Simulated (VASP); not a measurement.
Crystal: MoP.

```
Mo P
1.0
     1.59330   -2.36265    0.00000
     1.59330    2.36265    0.00000
     0.00000    0.00000    4.55044
Mo P
1 1
Direct
  0.50000 0.50000 0.50000
  0.00000 0.00000 0.00000
```

The cell was built by a generator and needn't be a form met in nature.

- Program: VASP 6.6.1
- Task: relaxation of cell and atoms
- Functional: PBE
- Potentials or basis: VASP PAW PBE potentials, release 64 (Mo_sv, P)
- Cutoff: 600 eV
- k mesh: 10 × 10 × 6
- Occupations: gaussian, width 0.05 eV
- Spin: no spin polarisation

At the start: pressure -21.8 GPa; volume 17.13 Å³/atom.

Task: How do energy, volume and symmetry change on relaxing?

Result: Over 9 steps the energy falls by 508.9 meV/atom and the volume is 14.58 Å³/atom (-14.9 %); space group Cmmm (No. 65, to 0.05 Å).

The path:
```
step  energy change (eV)  largest force (eV/Å)  pressure (GPa)  volume (Å³)
   1              0.0000                0.0000          -21.83        34.26
   2             -0.1944                0.0000           57.83        23.76
   3             -0.7765                0.0000            6.36        27.77
   4             -0.9647                0.0000           11.61        27.81
   5             -0.9780                0.0000            9.81        27.83
   6             -0.9539                0.0000          -10.49        31.01
   7             -1.0176                0.0000           -0.26        29.17
   8             -1.0176                0.0000           -0.09        29.14
   9             -1.0178                0.0000            0.02        29.15
```

Final structure:
```
Mo P
1.0
     1.56582   -2.47507    0.00000
     1.56582    2.47507    0.00000
     0.00000    0.00000    3.76084
Mo P
1 1
Direct
  0.50000 0.50000 0.50000
  0.00000 0.00000 0.00000
```

The PBE cell relaxation behind this (2 atoms in its input) took 1.7 min of wall time on one MPI rank of Intel Xeon 6975P-C (Granite Rapids). Command: `mpirun -np 1 vasp_std > vasp.out`. The host was shared with other jobs.
